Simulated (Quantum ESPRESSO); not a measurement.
TiS: Hubbard U from linear response under several settings

```
Ti S
1.0
     3.24761    0.00000    0.00000
     0.00000    3.24761    0.00000
     0.00000    0.00000    3.24761
Ti S
1 1
Cartesian
  0.0000 0.0000 0.0000
  1.6238 1.6238 1.6238
```

The cell comes from a database or a generator and needn't be the stable form of this composition.

All runs used Quantum ESPRESSO 7.5; potentials GBRV 1.5 PBEsol; k mesh 6 × 6 × 6; given cell; no spin polarisation; cutoff 612 eV; occupations cold, width 0.2 eV.

```tsv
level	projectors	U typed (eV)	q mesh	with V	state	U computed (eV)
PBEsol+U	atomic	0.0	3 × 3 × 3	no	metal	Ti 4.8
PBEsol+U	atomic	2.0	3 × 3 × 3	no	metal	Ti 4.7
PBEsol+U	atomic	4.0	3 × 3 × 3	no	metal	Ti 4.7
PBEsol+U	atomic	6.0	3 × 3 × 3	no	metal	?
PBEsol+U	atomic	8.0	3 × 3 × 3	no	metal	Ti 4.8
```

What stands in the row left open?

U computed Ti 4.7 eV.

Caveats: U without spin polarisation on a metal has little footing.

For the row left open. Caveat: the k mesh is coarse; U without spin polarisation on a metal has little footing.

Timing: 5 timed runs behind this (inputs of 2 atoms) took 4.8 to 5 min of wall time each (median 4.9 min), on one thread of Arm Neoverse V2. The hosts were shared with other jobs, which can slow a run.
